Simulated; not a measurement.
# Structure search for Ga₃F

Method: DFT PBE, scalar-relativistic, plane waves, PAW. Settings: cutoff 420 eV, Γ-centred meshes spaced at most about 0.3 Å⁻¹, and about 0.25 Å⁻¹ or finer for metals (2π included), Gaussian smearing. No spin polarisation.

Formation energies are uncorrected and refer to the elements' standard structures at the same level (F₂ as a molecule).

These are static total energies at zero pressure. Larger cells and other orderings weren't all tried, so the list isn't exhaustive.

Invented guesses were relaxed alike, and ends that match in structure were merged. ΔE counts from the first row. Coordination counts Ga atoms around F (those within 1.25 times the shortest such distance or 1.15 times the sum of covalent radii, 1.27 where that leaves under three; a plus sign parts nearer from farther groups; the shortest distance is added where it exceeds 1.18 times the sum of covalent radii). The ends were matched against large subsets of the Crystallography Open Database and the Materials Project, so a missing match doesn't prove that a structure is unreported.

| # | reached from | type and space group | atoms | Å³/atom | coordination | ΔE (meV/atom) | gap on mesh (eV) | in databases |
| --- | --- | --- | --- | --- | --- | --- | --- | --- |
| 1 | random cell | Im-3m (No. 229) | 4 | 17.3 | F 6 from 2.6 Å | 0 | 0.00 | no match |
| 2 | K3N type (P6_3/mcm) | P6_3/mcm (No. 193) | 8 | 17.5 | F 6 from 2.5 Å | 144 | 0.00 | no match |
| 3 | random cell | Fm-3m (No. 225) | 4 | 16.5 | F 8+6 from 2.8 Å | 161 | 0.00 | no match |
| 4 | random cell | anti-ReO3, Pm-3m (No. 221) | 4 | 27.4 | F 6 from 2.4 Å | 461 | 0.00 | no match |

The lowest: Space group Im-3m (No. 229), cubic, a = 5.169 Å. Around Ga lie 2 F at 2.58 Å and 4 Ga at 2.58 Å; F is surrounded by 6 Ga at 2.58 Å (long against the sum of covalent radii). Its energy over the elements is −0.69 eV/atom. A negative formation energy is needed for stability but isn't enough: competing phases decide. An observed structure of this formula, if there is one, may be missing.

```cif
data_structure
_symmetry_space_group_name_H-M 'P 1'
_symmetry_Int_Tables_number 1
_cell_length_a 4.4768
_cell_length_b 4.4768
_cell_length_c 4.4768
_cell_angle_alpha 109.471
_cell_angle_beta 109.471
_cell_angle_gamma 109.471
_cell_volume 69.07
loop_
_atom_site_label
_atom_site_type_symbol
_atom_site_fract_x
_atom_site_fract_y
_atom_site_fract_z
_atom_site_occupancy
Ga1 Ga 0.00000 0.50000 0.50000 1
Ga2 Ga 0.50000 0.00000 0.50000 1
Ga3 Ga 0.50000 0.50000 0.00000 1
F1 F 0.00000 0.00000 0.00000 1
```

The second: Space group P6_3/mcm (No. 193), hexagonal, a = 5.449 Å, c = 5.454 Å. Ga has 2 F at 2.55 Å and 6 Ga at 2.90–2.96 Å; around F lie 6 Ga at 2.55 Å and 2 F at 2.73 Å (long against the sum of covalent radii). Counting Ga atoms around F, the first has F 6 from 2.6 Å and the second has F 6 from 2.5 Å. Cells relaxed within their symmetry can be saddle points.

```xyz
8
Lattice="5.4485 0.0000 0.0000 -2.7243 4.7186 0.0000 0.0000 0.0000 5.4542" Properties=species:S:1:pos:R:3 pbc="T T T"
Ga    2.1535    0.0000    1.3635
Ga    1.0768    1.8650    4.0906
Ga   -1.0768    1.8650    1.3635
Ga    3.2950    0.0000    4.0906
Ga    1.6475    2.8536    1.3635
Ga   -1.6475    2.8536    4.0906
F     0.0000    0.0000    0.0000
F     0.0000    0.0000    2.7271
```

Some types were kept out of the candidates beforehand, so the set may lack a known form.
